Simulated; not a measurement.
# Formation energy of ZrIr

```xyz
2
Lattice="3.3047 0.0000 0.0000 0.0000 3.3047 0.0000 0.0000 0.0000 3.3047" Properties=species:S:1:pos:R:3 pbc="T T T"
Zr    1.6524    1.6524    1.6524
Ir    0.0000    0.0000    0.0000
```

The cell comes from a relaxation on PAW files under the same functional, begun from a database entry that needn't be the ground state.

All numbers are PBE results (scalar-relativistic) from the program, with a Γ-centred 12×12×12 k mesh, Fermi–Dirac smearing of 0.05 eV, no spin polarisation. Methods: LAPW: all electrons, basis error target 0.5 meV/atom; PAW: frozen-core files, cutoff 420 eV; norm-conserving: pseudopotentials, cutoff 925 eV.

The elements are taken as Ir fcc, Zr hcp, each relaxed on PAW files under the same functional and computed by the same method as the compound; zero-point and thermal terms are left out.

Spin–orbit coupling is left out, which matters for the heavy atoms. The norm-conserving files are those that the library serves for this functional.

Task: Give the formation energy by each method, with the residual pressure at this cell and the LAPW gap.

Result: 

```
         method  ΔE(formation) (eV/atom)  P at this cell (GPa)  gap (eV)
           LAPW                   -0.781                  0.00      0.00
            PAW                   -0.781                  0.01         –
norm-conserving                   -0.781                  0.07         –
```

Task: Give the LAPW value for one formula unit in kJ/mol.

Result: -0.781 eV/atom × 2 atoms × 96.485 kJ/(mol·eV) = -150.7 kJ/mol, at zero temperature and without zero-point motion.

Cost: 3 timed runs behind this (inputs of 2 atoms) took 3.8 to 61 s of wall time each, on one thread of Arm Neoverse V1. Launch command: `dft run input.yaml --threads 1 --pin off --max-ram 2048MiB --backend cpu --events-out ev --progress --plain --runs-dir out`. The hosts were shared with other jobs. The program was a development build.
